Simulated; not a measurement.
# Two states of NbP

```xyz
4
Lattice="5.1049 2.5525 2.5525 2.5525 5.1049 2.5525 2.5525 2.5525 5.1049" Properties=species:S:1:pos:R:3 pbc="T T T"
Nb    0.0000    0.0000    0.0000
Nb    5.1049    5.1049    5.1049
P     2.5525    2.5525    2.5525
P     7.6574    7.6574    7.6574
```

Level: PBE, with U_eff = 3.19 eV on Nb d (all-electron-ortho-atomic projectors); 420 eV; 6×6×6 Γ-centred mesh; fermi-dirac occupations (width 0.1 eV); the program, fixed geometry.

State A: Nb1 down, Nb2 up (collinear spin). State B: no moments (no spin polarisation).

Task: Compare the two self-consistent states.

Result: State A is lower by 53.1 meV an atom at zero smearing; in free energy at this smearing B lies +46.0 meV an atom from A.

```
state  free energy (meV/atom)  largest moment in a small sphere (μB)  net moment (μB/cell)  gap on mesh (eV)  pressure (GPa)  largest force (eV/Å)
    A                     0.0                                   0.99                  0.00             metal             7.9                  0.00
    B                    46.0                                   0.00                  0.00             metal            -1.5                  0.00
```

Origin: a known structure type with other elements, at an estimated volume, so it need not be a known compound. Caveats: the k mesh is coarse if the cell is a metal.

Run times: of two timed runs behind this (inputs of 4 atoms), the shorter took 38 s of wall time and the longer 1.8 min, on one thread (processor not recorded). The program was a development build.
